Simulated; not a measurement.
Energy ranking of ScGa5 structures

The calculation used DFT PBE, scalar-relativistic, plane waves, PAW. Settings: cutoff 420 eV, Γ-centred meshes spaced at most about 0.3 Å⁻¹, and about 0.25 Å⁻¹ or finer for metals (2π included), Gaussian smearing. No spin polarisation.

The zero of energy is the elements' standard structures at the same level; no fitted shifts are applied.

Temperature and zero-point effects are left out. Larger cells and other orderings weren't all tried, so the list isn't exhaustive.

Invented guesses were relaxed alike, and ends that match in structure were merged. ΔE counts from the first row. Coordination counts all near atoms (those within 1.25 times the shortest distance at each site; a plus sign parts nearer from farther groups; a slash parts the counts of unlike sites). The ends were matched against large subsets of the Crystallography Open Database and the Materials Project, so a missing match doesn't prove that a structure is unreported.

```tsv
#	reached from	type and space group	atoms	Å³/atom	coordination	ΔE (meV/atom)	gap on mesh (eV)	in databases
1	a cell proposed by chemical analogy	P4/mmm (No. 123)	6	18.7	Sc 12, Ga 1+8/12	0	0.00	no match
2	random cell	P6/mmm (No. 191)	6	17.9	Sc 14, Ga 11/14	14	0.00	no match
3	a cell proposed by chemical analogy	Cmmm (No. 65)	6	18.0	Sc 12, Ga 12	28	0.00	no match
4	a cell proposed by chemical analogy	P6_322 (No. 182)	12	18.6	Sc 12, Ga 12	67	0.00	no match
5	random cell	F-43m (No. 216)	6	18.6	Sc 16, Ga 6+6/16	108	0.00	no match
6	MgIn5 type (P-6m2)	P-6m2 (No. 187)	6	19.4	Sc 12, Ga 12	168	0.00	no match
```

The lowest: Space group P4/mmm (No. 123), tetragonal, a = 4.069 Å, c = 6.781 Å. Sc is surrounded by 12 Ga at 2.88–2.93 Å; Ga on a site of symmetry 2mm has 1 Ga at 2.57 Å, 6 Ga at 2.88–2.93 Å and 2 Sc at 2.93 Å; Ga on a site of symmetry 4/mmm has 4 Sc at 2.88 Å and 8 Ga at 2.93 Å. Its energy over the elements is −0.27 eV/atom. Whether it is stable depends on the other phases of the system, which aren't compared here. An observed structure of this formula, if there is one, may be missing.

```cif
data_structure
_symmetry_space_group_name_H-M 'P 1'
_symmetry_Int_Tables_number 1
_cell_length_a 4.0694
_cell_length_b 4.0694
_cell_length_c 6.7813
_cell_angle_alpha 90.000
_cell_angle_beta 90.000
_cell_angle_gamma 90.000
_cell_volume 112.30
loop_
_atom_site_label
_atom_site_type_symbol
_atom_site_fract_x
_atom_site_fract_y
_atom_site_fract_z
_atom_site_occupancy
Sc1 Sc 0.00000 0.00000 0.00000 1
Ga1 Ga 0.50000 0.00000 0.68935 1
Ga2 Ga 0.50000 0.00000 0.31065 1
Ga3 Ga 0.00000 0.50000 0.68935 1
Ga4 Ga 0.00000 0.50000 0.31065 1
Ga5 Ga 0.50000 0.50000 0.00000 1
```

The second: Space group P6/mmm (No. 191), hexagonal, a = 4.572 Å, c = 5.937 Å. Sc is surrounded by 14 Ga at 2.97–3.07 Å; Ga on a site of symmetry 3m is surrounded by 4 Ga at 2.64–2.79 Å, 3 Ga at 2.98 Å, 3 Sc at 3.07 Å and 1 Ga at 3.15 Å; around Ga on a site of symmetry 6/mmm lie 2 Sc at 2.97 Å and 12 Ga at 2.98 Å. Counting all near atoms, the first has Sc 12, Ga 1+8/12 and the second has Sc 14, Ga 11/14. Cells relaxed within their symmetry can be saddle points. Some structure types and database cells were kept out of the candidates from the start, so a known form may be missing.
